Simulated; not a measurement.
Electric field gradients in GaO

The calculation used DFT PBEsol, scalar-relativistic, plane waves, PAW. Cutoff 420 eV, 12×12×12 k-points (Γ-centred), fixed occupations. No spin polarisation.

Equilibrium structure at this level:
```
CELL_PARAMETERS angstrom
1.52981 0.88323 6.70780
-1.52981 0.88323 6.70780
0.00000 -1.76647 6.70780
ATOMIC_POSITIONS crystal
Ga 0.06156 0.06156 0.06156
Ga 0.93863 0.93863 0.93863
O 0.76466 0.76466 0.76466
O 0.56915 0.56915 0.56915
```

The cell was built by swapping an element in a database structure (itself possibly hypothetical) and relaxing; it need not be the stable form of this composition. The crystal is built of layers and no dispersion correction was added, so the binding between them is poorly described, and with it their spacing and whatever depends on it.

Give V_zz (10²¹ V/m²) and the asymmetry η at each distinct site.

Answers

```json
{"atom": "Ga (atom 1)", "V_zz": "-5.41", "η": "0.00"}
{"atom": "Ga (atom 2)", "V_zz": "-5.25", "η": "0.00"}
{"atom": "O (atom 3)", "V_zz": "-6.67", "η": "0.00"}
{"atom": "O (atom 4)", "V_zz": "-6.82", "η": "0.00"}
```

Cost: 1 run of about 0.73 core-minutes, on Intel Xeon Platinum 8488C (Sapphire Rapids) (shared hosts).